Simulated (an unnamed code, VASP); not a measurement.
# ZrPbO3 (perovskite prototype): VASP beside the unnamed code

Aim: how closely do two programs agree when they are given the same cell, functional and k mesh? The cell is invented: As first built, before any earlier steps moved the atoms or strained the cell (in the runner's words): perovskite prototype, lattice typed by the model. It may not be a known or stable phase. The cell is taken from a series of runs on this material, whose earlier steps may have relaxed, scaled, displaced or heated it; both programs get it as it stands.

Main program and level: unnamed code; plane waves, with VASP 6.6.1 beside it; PBEsol.

## Step 1: Starting point

It takes space group Pm-3m (No. 221, cubic). The conventional cell has a = 4.150 Å, b = 4.150 Å, c = 4.150 Å, α = 90.00°, β = 90.00°, γ = 90.00°. Nearest to Pb lie 12 O at 2.93 Å. Nearest to Zr lie 6 O at 2.08 Å. O has 2 Zr at 2.08 Å nearest. As first built, before any earlier steps moved the atoms or strained the cell (in the runner's words): perovskite prototype, lattice typed by the model. Farther neighbours and most contacts between anions are not listed.

## Step 2: VASP: relaxation of cell and atoms, PBEsol

The relaxed volume is the usual yardstick between codes: in a stiff, nearly cubic crystal its relative difference is about their pressure difference at one cell divided by the bulk modulus.

Lines of VASP's logs that name or quote its potential files are left out.

File INCAR:

```
SYSTEM = ZrPbO3
  PREC = Accurate
  ENCUT = 600
  EDIFF = 1E-6
  ISMEAR = -1
  SIGMA = 0.05
  LREAL = .FALSE.
  LASPH = .TRUE.
  NELM = 150
  ALGO = Normal
  ISIF = 3
  LWAVE = .FALSE.
  LCHARG = .FALSE.
  ISPIN = 2
  MAGMOM = 0 1 0 0 0
  LORBIT = 11
  LMAXMIX = 4
  GGA = PS
  IBRION = 2
  NSW = 60
  EDIFFG = -0.01
```

File POSCAR:

```
ZrPbO3
1.0
    4.1500000000      0.0000000000      0.0000000000
    0.0000000000      4.1500000000      0.0000000000
    0.0000000000      0.0000000000      4.1500000000
Pb Zr O
1 1 3
Direct
    0.5000000000      0.5000000000      0.5000000000
    0.0000000000      0.0000000000      0.0000000000
    0.5000000000      0.0000000000      0.0000000000
    0.0000000000      0.5000000000      0.0000000000
    0.0000000000      0.0000000000      0.5000000000
```

File KPOINTS:

```
regular mesh
0
G
  6 6 6
  0 0 0
```

Potentials, in the order of the species: Pb_d, Zr_sv and O (PBE family, release 64).

Command:

```
> mpirun -np 1 vasp_std > vasp.out
```

Numbers of over 12 decimals in the logs are rounded to 6 here.

Output:

```text
[banner, memory and clock lines left out]
POSCAR found type information on POSCAR PbZrO
 POSCAR found :  3 types and       5 ions
|                                                                             |
|                                                                             |
|     You enforced a specific xc type in the INCAR file but a different       |
|     [... a line on the potential file left out ...]
|     I HOPE YOU KNOW WHAT YOU ARE DOING!                                     |
|                                                                             |

 LDA part: xc-table for (Slater+PW92), standard interpolation
 POSCAR, INCAR and KPOINTS ok, starting setup
 FFT: planning ... GRIDC
 FFT: planning ... GRID_SOFT
 FFT: planning ... GRID
 WAVECAR not read
 entering main loop
N       E                     dE             d eps       ncg     rms          rms(c)
DAV:   1     0.585409348822E+03    0.58541E+03   -0.24913E+04  2160   0.206E+03
DAV:   2     0.242140367634E+02   -0.56120E+03   -0.54298E+03  2433   0.543E+02
DAV:   3    -0.448761872708E+02   -0.69090E+02   -0.66398E+02  2686   0.191E+02
DAV:   4    -0.485817895360E+02   -0.37056E+01   -0.36980E+01  3523   0.409E+01
DAV:   5    -0.486910153887E+02   -0.10923E+00   -0.10918E+00  2938   0.567E+00    0.322E+01
DAV:   6    -0.413455225093E+02    0.73455E+01   -0.44507E+01  2658   0.435E+01    0.142E+01
DAV:   7    -0.411791371755E+02    0.16639E+00   -0.34818E+00  2793   0.115E+01    0.902E+00
DAV:   8    -0.411034326116E+02    0.75705E-01   -0.36821E-01  3043   0.578E+00    0.314E+00
DAV:   9    -0.411006145030E+02    0.28181E-02   -0.38088E-02  3451   0.148E+00    0.554E-01
DAV:  10    -0.411007990590E+02   -0.18456E-03   -0.11756E-02  2469   0.718E-01    0.329E-01
DAV:  11    -0.411008705004E+02   -0.71441E-04   -0.20026E-03  2938   0.482E-01    0.794E-02
DAV:  12    -0.411009430381E+02   -0.72538E-04   -0.25479E-04  3197   0.117E-01    0.315E-02
DAV:  13    -0.411009351259E+02    0.79122E-05   -0.56894E-05  2983   0.848E-02    0.178E-02
DAV:  14    -0.411009356830E+02   -0.55713E-06   -0.54535E-06  2809   0.232E-02
   1 F= -.41100936E+02 E0= -.41100936E+02  d E =-.411009E+02  mag=    -0.0000
       N       E                     dE             d eps       ncg     rms          rms(c)
DAV:   1    -0.411523233025E+02   -0.51388E-01   -0.16978E+00  2490   0.164E+01    0.232E+00
DAV:   2    -0.411081584533E+02    0.44165E-01   -0.17154E-01  2723   0.401E+00    0.794E-01
DAV:   3    -0.411002796672E+02    0.78788E-02   -0.25321E-02  2978   0.246E+00    0.168E-01
DAV:   4    -0.411001815563E+02    0.98111E-04   -0.63745E-03  3590   0.626E-01    0.151E-01
DAV:   5    -0.411003773749E+02   -0.19582E-03   -0.28748E-04  2872   0.122E-01    0.773E-02
DAV:   6    -0.411005281297E+02   -0.15075E-03   -0.43445E-04  3439   0.216E-01    0.158E-02
DAV:   7    -0.411005276453E+02    0.48447E-06   -0.22407E-05  2459   0.334E-02    0.105E-02
DAV:   8    -0.411005271874E+02    0.45790E-06   -0.18961E-06  2011   0.125E-02
   2 F= -.41100527E+02 E0= -.41100527E+02  d E =0.408496E-03  mag=    -0.0000
       N       E                     dE             d eps       ncg     rms          rms(c)
DAV:   1    -0.411169650447E+02   -0.16437E-01   -0.49035E-01  2490   0.890E+00    0.123E+00
DAV:   2    -0.411044114769E+02    0.12554E-01   -0.49682E-02  2734   0.215E+00    0.431E-01
DAV:   3    -0.411021275943E+02    0.22839E-02   -0.71581E-03  2966   0.132E+00    0.932E-02
DAV:   4    -0.411020819235E+02    0.45671E-04   -0.20238E-03  3557   0.348E-01    0.828E-02
DAV:   5    -0.411021261100E+02   -0.44186E-04   -0.78106E-05  2824   0.674E-02    0.450E-02
DAV:   6    -0.411021567453E+02   -0.30635E-04   -0.13745E-04  3341   0.117E-01    0.818E-03
DAV:   7    -0.411021576088E+02   -0.86352E-06   -0.81494E-06  2429   0.205E-02
   3 F= -.41102158E+02 E0= -.41102158E+02  d E =-.122193E-02  mag=    -0.0000
[... lines that VASP prints between these steps are left out, but for these:]
 reached required accuracy - stopping structural energy minimisation
```

OUTCAR, selected parts (step 2):

```text
 ion  position               nearest neighbor table
   1  0.500  0.500  0.500-   3 2.93   4 2.93   5 2.93   3 2.93   4 2.93   3 2.93   5 2.93   3 2.93
                             4 2.93   5 2.93   4 2.93   5 2.93   2 3.59   2 3.59   2 3.59   2 3.59
   2  0.000  0.000  0.000-   3 2.08   4 2.08   5 2.08   5 2.08   4 2.08   3 2.08   1 3.59   1 3.59
                             1 3.59   1 3.59   1 3.59   1 3.59   1 3.59   1 3.59
   3  0.500  0.000  0.000-   2 2.08   2 2.08   1 2.93   1 2.93   1 2.93   1 2.93
   4  0.000  0.500  0.000-   2 2.08   2 2.08   1 2.93   1 2.93   1 2.93   1 2.93
   5  0.000  0.000  0.500-   2 2.08   2 2.08   1 2.93   1 2.93   1 2.93   1 2.93

The overall configuration has the point symmetry O_h .

----------------------------------------------------------------------------------------

  volume of cell :      71.4734

  direct lattice vectors                    reciprocal lattice vectors
     4.150000000  0.000000000  0.000000000     0.240963855  0.000000000  0.000000000
     0.000000000  4.150000000  0.000000000     0.000000000  0.240963855  0.000000000
     0.000000000  0.000000000  4.150000000     0.000000000  0.000000000  0.240963855

 Following reciprocal coordinates:
            Coordinates               Weight
  0.000000  0.000000  0.000000      1.000000
[...]
6     -10.3887      1.00000
      7     -10.3773      1.00000
      8     -10.2543      1.00000
      9     -10.2371      1.00000
     10     -10.0179      1.00000
     11      -9.8811      1.00000
     12      -9.8026      1.00000
     13      -1.6955      1.00000
     14       1.9539      1.00000
     15       1.9571      1.00000
     16       2.3467      1.00000
     17       2.3562      1.00000
     18       3.6152      1.00000
     19       3.9603      1.00000
     20       4.3930      1.00000
     21       4.5252      1.00000
     22       5.0300      1.00000
     23       8.7816      0.00000
     24      10.1885      0.00000
     25      10.6986      0.00000
     26      11.1814      0.00000
     27      11.2100      0.00000

 k-point    15 :       0.5000    0.3333    0.1667
  band No.  band energies     occupation
      1     -41.3417      1.00000
      2     -19.8804      1.00000
      3     -19.8077      1.00000
      4     -19.6566      1.00000
      5     -10.8599      1.00000
      6     -10.3827      1.00000
      7     -10.3216      1.00000
      8     -10.2511      1.00000
      9     -10.2226      1.00000
     10      -9.9549      1.00000
     11      -9.8441      1.00000
     12      -9.5926      1.00000
     13      -1.7498      1.00000
     14       1.5369      1.00000
     15       1.8004      1.00000
     16       2.1279      1.00000
     17       2.3257      1.00000
     18       3.5367      1.00000
     19       3.7571      1.00000
     20       4.3499      1.00000
     21       4.4761      1.00000
     22       5.1708      1.00000
     23       9.4244      0.00000
     24       9.5695      0.00000
     25      10.7363      0.00000
     26      11.1878      0.00000
     27      11.6971      0.00000

 k-point    16 :       0.5000    0.5000    0.1667
  band No.  band energies     occupation
      1     -41.3407      1.00000
      2     -19.8778      1.00000
      3     -19.8778      1.00000
      4     -19.6546      1.00000
      5     -10.9051      1.00000
      6     -10.3289      1.00000
      7     -10.3289      1.00000
      8     -10.2464      1.00000
      9     -10.2050      1.00000
     10      -9.8810      1.00000
     11      -9.5851      1.00000
     12      -9.5851      1.00000
     13      -1.7752      1.00000
     14       1.4658      1.00000
     15       1.7018      1.00000
     16       1.9025      1.00000
     17       1.9025      1.00000
     18       3.0860      1.00000
     19       3.7809      1.00000
     20       4.3643      1.00000
     21       4.3643      1.00000
     22       5.3899      1.00000
     23       9.9390      0.00000
     24       9.9390      0.00000
     25      10.1632      0.00000
     26      11.6724      0.00000
     27      11.6724      0.00000

 k-point    17 :       0.3333    0.3333    0.3333
  band No.  band energies     occupation
      1     -41.3407      1.00000
      2     -19.8072      1.00000
      3     -19.8052      1.00000
      4     -19.8052      1.00000
      5     -10.5340      1.00000
      6     -10.4673      1.00000
      7     -10.4673      1.00000
      8     -10.2278      1.00000
      9     -10.2278      1.00000
     10      -9.7815      1.00000
     11      -9.6971      1.00000
     12      -9.6971      1.00000
     13      -1.4875      1.00000
     14       1.3873      1.00000
     15       1.3873      1.00000
     16       2.1613      1.00000
     17       2.1613      1.00000
     18       2.5047      1.00000
     19       3.0235      1.00000
     20       4.9664      1.00000
     21       4.9664      1.00000
     22       5.0955      1.00000
     23       9.0401      0.00000
     24      10.7052      0.00000
     25      10.7052      0.00000
     26      11.8372      0.00000
     27      11.8374      0.00000

------------------------ aborting loop because EDIFF is reached ----------------------------------------

  FORCE on cell =-STRESS in cart. coord.  units (eV):
  Direction    XX          YY          ZZ          XY          YZ          ZX
  --------------------------------------------------------------------------------------
  augment   143.76755   143.76755   143.76755    -0.00000    -0.00000     0.00000
  -------------------------------------------------------------------------------------
  Total        0.0004345      0.0004345      0.0004345     -0.0000000      0.0000000     -0.0000000
  in kB        0.0097953      0.0097953      0.0097953     -0.0000000      0.0000000     -0.0000000
  external PRESSURE =       0.0097953 kB  Pullay stress =       0.0000000 kB

 VOLUME and BASIS-vectors are now :
 -----------------------------------------------------------------------------
  energy-cutoff  :      600.00
  volume of cell :       71.07
      direct lattice vectors                 reciprocal lattice vectors
     4.142134386 -0.000000000  0.000000000     0.241421428  0.000000000 -0.000000000
    -0.000000000  4.142134386 -0.000000000     0.000000000  0.241421428  0.000000000
     0.000000000 -0.000000000  4.142134386    -0.000000000  0.000000000  0.241421428

 POSITION                                       TOTAL-FORCE (eV/Angst)
 -----------------------------------------------------------------------------------
      2.07107      2.07107      2.07107        -0.000000     -0.000000      0.000000
      0.00000      0.00000      0.00000         0.000000      0.000000      0.000000
      2.07107     -0.00000      0.00000         0.000000      0.000000      0.000000
     -0.00000      2.07107     -0.00000         0.000000      0.000000      0.000000
      0.00000     -0.00000      2.07107         0.000000     -0.000000      0.000000
 -----------------------------------------------------------------------------------
    total drift:                                0.000000      0.000000     -0.000000

  FREE ENERGIE OF THE ION-ELECTRON SYSTEM (eV)
  ---------------------------------------------------
  free  energy   TOTEN  =       -41.1021576088 eV

  energy  without entropy=      -41.1021576087  energy(sigma->0) =      -41.10215761

 reached required accuracy - stopping structural energy minimisation

 total charge
# of ion       s       p       d       tot
------------------------------------------
    1        1.509   0.326   9.847  11.682
    2        2.210   6.098   1.462   9.771
    3        1.563   3.445   0.000   5.007
    4        1.563   3.445   0.000   5.007
    5        1.563   3.445   0.000   5.007
--------------------------------------------------
tot          8.407  16.759  11.309  36.475

 magnetization (x)
# of ion       s       p       d       tot
------------------------------------------
    1        0.000  -0.000  -0.000  -0.000
    2       -0.000  -0.000  -0.000  -0.000
    3       -0.000   0.000   0.000   0.000
    4       -0.000   0.000   0.000   0.000
    5       -0.000   0.000   0.000   0.000
--------------------------------------------------
tot         -0.000   0.000  -0.000  -0.000

[... 3 further parts left out ...]
```

[end of part 1 of 2]

[Lines on the potential files, build, host, timing and source positions are cut from VASP's logs without a mark.]

[Logs are printed without paths, hosts, clocks, repeated set-up lines and the standing remarks that a program may print on its own settings, such as how far it seeks lower states.]

[Hosts, paths, dates, database ids (printed as entryN), source tags and the programs' standing remarks are cut or masked in the printed files.]

[VASP runs that did not converge can be left out without a line of their own.]
